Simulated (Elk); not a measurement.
Eigenvalues along a path: a virtual crystal with nuclear charges 39.72

```
cell (Å)
  -1.8679 1.8679 1.8679
  1.8679 -1.8679 1.8679
  1.8679 1.8679 -1.8679
atom  nuclear charge  fractional position
  1  39.72  0.0000 0.0000 0.0000
```

This is a prototype cell at a chosen volume, and whether it is the ground state is a separate question.

All numbers are PBEsol results (scalar-relativistic) from Elk 11.2.3 (with local patches), with a Γ-centred 14×14×14 k mesh, Fermi–Dirac smearing of 0.082 eV, R·Kmax = 7.5, lmax = 8, sphere radii Z=39.72 2.60 bohr, no spin polarisation. Methods: all-electron APW+lo with Dirac cores.

Fractional nuclear charges stand for the mean of neighbouring elements (virtual-crystal approximation).

Elk's basis wasn't converged run by run.

Path points, in fractions of the reciprocal vectors: Γ (0.000, 0.000, 0.000), H (0.500, -0.500, 0.500), N (0.000, 0.000, 0.500), P (0.250, 0.250, 0.250). The distance column jumps between branches of the path. Levels in eV from the Fermi level; bands 5 to 10, counted from the lowest band of the run. The gap is zero.

```
# k(1/Å) point b5 b6 b7 b8 b9 b10
0.000 Γ -5.17 1.27 1.27 1.27 3.56 3.56
0.168 - -5.02 1.25 1.25 1.35 3.30 3.65
0.336 - -4.57 1.19 1.19 1.57 2.63 3.89
0.505 - -3.88 1.19 1.19 1.77 1.93 4.19
0.673 - -3.06 0.86 1.29 1.29 2.41 4.39
0.841 - -2.24 0.01 1.56 1.56 2.98 4.35
1.009 - -1.66 -0.73 2.03 2.03 3.63 4.28
1.177 - -1.53 -1.32 2.70 2.70 4.29 4.60
1.345 - -1.75 -1.74 3.59 3.59 4.90 5.39
1.514 - -2.01 -2.00 4.64 4.64 5.32 6.29
1.682 H -2.10 -2.10 5.47 5.47 5.47 6.72
1.852 - -2.01 -1.99 4.51 4.54 5.50 6.70
2.022 - -1.77 -1.68 3.19 3.22 5.58 6.61
2.192 - -1.53 -1.17 1.99 2.23 5.70 6.37
2.361 - -1.60 -0.51 1.00 1.96 5.84 5.90
2.531 - -1.98 0.24 0.25 2.43 5.23 5.97
2.701 - -2.34 -0.21 0.94 3.15 4.53 6.07
2.871 N -2.48 -0.37 1.28 3.52 4.17 6.09
3.041 - -2.50 -0.31 1.00 3.54 4.10 5.65
3.211 - -2.69 -0.12 0.55 3.45 3.93 4.65
3.381 - -3.19 0.17 0.46 3.25 3.57 3.76
3.551 - -3.90 0.53 0.73 2.61 3.10 3.64
3.721 - -4.56 0.89 1.07 1.89 3.14 3.58
3.890 - -5.01 1.17 1.24 1.43 3.40 3.57
4.060 Γ -5.17 1.27 1.27 1.27 3.56 3.56
4.232 - -5.01 1.19 1.19 1.46 3.48 3.48
4.403 - -4.55 0.91 0.91 2.01 3.38 3.38
4.574 - -3.86 0.49 0.49 2.90 3.41 3.41
4.746 - -3.01 0.05 0.05 3.57 3.57 4.10
4.917 - -2.10 -0.28 -0.28 3.80 3.80 5.50
5.089 - -1.22 -0.48 -0.48 4.02 4.02 6.93
5.260 - -0.55 -0.53 -0.53 4.19 4.19 7.45
5.431 - -0.46 -0.46 -0.33 4.28 4.28 6.64
5.517 P -0.40 -0.40 -0.40 4.29 4.29 6.55
5.603 - -0.56 -0.34 -0.34 4.28 4.28 6.62
5.774 - -0.92 -0.24 -0.24 4.16 4.16 6.99
5.945 - -1.07 -0.25 -0.25 3.97 3.97 7.40
6.117 - -0.82 -0.44 -0.44 3.81 3.81 7.74
6.288 - -0.82 -0.82 -0.12 3.86 3.86 8.01
6.459 - -1.28 -1.28 1.02 4.10 4.10 8.17
6.631 - -1.71 -1.71 2.52 4.55 4.55 7.90
6.802 - -2.00 -2.00 4.23 5.11 5.11 7.15
6.973 H -2.10 -2.10 5.47 5.47 5.47 6.72
8.430 P -0.40 -0.40 -0.40 4.29 4.29 6.55
8.514 - -0.49 -0.47 -0.28 4.27 4.29 6.63
8.682 - -0.94 -0.57 0.06 4.11 4.26 7.17
8.850 - -1.58 -0.54 0.49 3.87 4.23 7.43
9.019 - -2.13 -0.45 0.94 3.66 4.20 6.65
9.187 - -2.44 -0.38 1.24 3.54 4.18 6.17
9.271 N -2.48 -0.37 1.28 3.52 4.17 6.09
```

Time and hardware: the Elk run behind this needed 17 s (wall time) on one thread of Arm Neoverse N1. Launch command: `OMP_NUM_THREADS=1 elk`. The host was shared with other jobs, which can slow a run.
